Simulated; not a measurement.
This In₂O structure is the end of a relaxation. The cell was found from a structure generator's guess, not taken from experiment.

These are results of DFT PBE, scalar-relativistic, plane waves, PAW, not measurements. Cutoff 420 eV, Γ-centred mesh, Gaussian smearing, no spin polarisation.

```
CELL_PARAMETERS angstrom
1.69174 0.97673 6.42859
-1.69174 0.97673 6.42859
0.00000 -1.95346 6.42859
ATOMIC_POSITIONS crystal
In 0.99162 0.99162 0.99162
In 0.50109 0.50109 0.50109
O 0.38229 0.38229 0.38229
```

Formation energies are uncorrected and refer to the elements' standard structures at the same level (O₂ as a molecule).

Question: What space group does it have?

Answer: R3m (No. 160). Conventional cell: a = 3.383 Å, c = 19.286 Å. In on its first site has 3 O at 2.24 Å, 6 In at 3.38 Å, 3 In at 3.61 Å and 3 In at 3.92 Å; In on its second site has 1 O at 2.29 Å, 6 In at 3.38 Å, 3 In at 3.61 Å and 3 In at 3.92 Å; O is surrounded by 4 In at 2.24–2.29 Å.

Question: What is its formation energy per atom?

Answer: −0.71 eV/atom. A negative formation energy is needed for stability but isn't enough: competing phases decide.

Question: Is it a metal?

Answer: There is no gap on the 18×18×18 mesh, but valence and conduction bands overlap by only 0.28 eV, so at this level it is a semimetal.

Question: From what recipe could a structure generator have reached it?

Answer: One such recipe: ordered vacancies on the anion sites of zinc blende (R3m, No. 160). Other recipes can lead to the same cell.

The last run used an 18×18×18 mesh for its 3-atom cell and Gaussian smearing of 0.10 eV. The zero gap may come from the functional, which often closes small gaps, or the cell may be a true semimetal. A structure relaxed within its symmetry needn't be a true minimum.

Wall times with 3 atoms in the input, where recorded: PBE single point (3 runs), 6.3 to 34 s each; PBE cell relaxation (2 runs), 53 s to 27 min each. They ran on one thread of Arm Neoverse N1. Launch command: `dft run input.yaml --threads 1 --pin off --max-ram 2560MiB --backend cpu --events-out ev --progress --plain --runs-dir out`. The times give a sense of scale, and aren't a controlled comparison. The hosts were shared with other jobs. The program was a development build.
